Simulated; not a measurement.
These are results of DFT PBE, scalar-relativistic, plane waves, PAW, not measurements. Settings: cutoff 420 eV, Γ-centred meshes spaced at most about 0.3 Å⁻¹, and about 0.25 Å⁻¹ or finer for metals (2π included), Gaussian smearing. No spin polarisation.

These are static total energies at zero pressure.

Compare these two cells of GaS₅, each relaxed at this level.

A.

```yaml
crystal:
  lattice:
    - [4.96056, 0.00000, 0.00000]
    - [0.00000, 4.96056, 0.00000]
    - [0.00000, 0.00000, 4.87521]
  atoms:
    - { symbol: Ga, position: [0.00000, 0.00000, 0.00000] }
    - { symbol: S, position: [0.00000, 0.50000, 0.50000] }
    - { symbol: S, position: [0.50000, 0.00000, 0.50000] }
    - { symbol: S, position: [0.00000, 0.50000, 0.00000] }
    - { symbol: S, position: [0.50000, 0.00000, 0.00000] }
    - { symbol: S, position: [0.00000, 0.00000, 0.50000] }
```

B.

```yaml
crystal:
  lattice:
    - [5.45064, 0.00000, 0.00000]
    - [-2.72532, 4.72039, 0.00000]
    - [0.00000, 0.00000, 4.94100]
  atoms:
    - { symbol: Ga, position: [0.00000, 0.00000, 0.50000] }
    - { symbol: S, position: [0.33333, 0.66667, 0.30519] }
    - { symbol: S, position: [0.33333, 0.66667, 0.69481] }
    - { symbol: S, position: [0.66667, 0.33333, 0.69481] }
    - { symbol: S, position: [0.66667, 0.33333, 0.30519] }
    - { symbol: S, position: [0.00000, 0.00000, 0.00000] }
```

Question: Which form is favoured at zero pressure, and by what margin per atom?

Answer: A is lower, by 92 meV/atom. A has space group P4/mmm (No. 123), 20.0 Å³/atom and no gap on its mesh; B has space group P6/mmm (No. 191), 21.2 Å³/atom and no gap. Counting S atoms around Ga (those within 1.25 times the shortest such distance or 1.15 times the sum of covalent radii), A has Ga 6 and B has Ga 2. B holds S–S pairs (shortest 1.93 Å); in A the shortest S–S distance is 2.44 Å, near bonding range too. Even the lower one lies +0.21 eV/atom against the reference forms of the elements (uncorrected), so neither is stable at this level. In A, around Ga lie 6 S at 2.44–2.48 Å; S on a site of symmetry mmm is surrounded by 4 S at 2.44–2.48 Å; around S on a second site of symmetry mmm lie 2 S at 2.44 Å and 2 Ga at 2.48 Å; 1 more site not described. In B, around Ga lie 2 S at 2.47 Å; around S on a site of symmetry 3m lies 1 S at 1.93 Å; S on a site of symmetry 6/mmm is surrounded by 2 Ga at 2.47 Å. Both come from invented guesses.

Weakly bound directions are ill-defined at this level, which has no dispersion term (P6/mmm), and this can change margins and order among such cells. In P4/mmm, P6/mmm an odd number of electrons in the primitive cell allows no gap without spin; a larger cell or a magnetic state could open one. Cells relaxed within their symmetry can be saddle points.
